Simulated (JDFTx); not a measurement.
AgAu under changes of volume

One of the cells (17.249 Å³/atom); the others are scaled copies at fixed shape and fractional positions:

```xyz
2
Lattice="0.0000 2.5838 2.5838 2.5838 0.0000 2.5838 2.5838 2.5838 0.0000" Properties=species:S:1:pos:R:3 pbc="T T T"
Ag    2.5838    2.5838    2.5838
Au    0.0000    0.0000    0.0000
```

The cell was built by a generator and needn't be a form met in nature.

- Program: JDFTx 1.7.0 (patched build)
- Functional: PBE
- Potentials or basis: PseudoDojo-SR-PBE-0.5-standard with smoothed tails
- Cutoff: 1116 eV
- Density cutoff: 8925 eV
- k mesh: 9 × 9 × 9
- Occupations: fermi-dirac, width 0.05 eV
- Spin: no spin polarisation

```csv
volume (Å³/atom),energy over the lowest point (meV/atom),pressure (GPa)
16.214,357.04,42.6
16.559,?,?
16.904,198.05,31.5
17.249,135.22,26.8
17.594,81.93,22.6
17.939,37.16,18.9
18.284,0.00,15.5
```

Task: What does the run at 16.559 Å³/atom give?

Result: Energy over the lowest point 271.56 meV/atom; pressure 36.7 GPa.

Worked out: A Birch-Murnaghan fit of order 3 (a polynomial in V^(-2/3)) to the other rows has no minimum within the range. It gives 271.56 meV/atom at 16.559 Å³/atom, against the run's 271.56, and -dE/dV = 36.8 GPa, against 36.7.

Energies are extrapolated to zero smearing.

Time and hardware: 7 timed runs behind this (PBE equation of state; inputs of 2 atoms) needed 93 s to 2.9 min of wall time each (median 95 s), on one thread of Arm Neoverse V1. Launch command: `jdftx -c 1 -i AgAu.in -o AgAu.out`. The hosts were shared, so the times are rough.
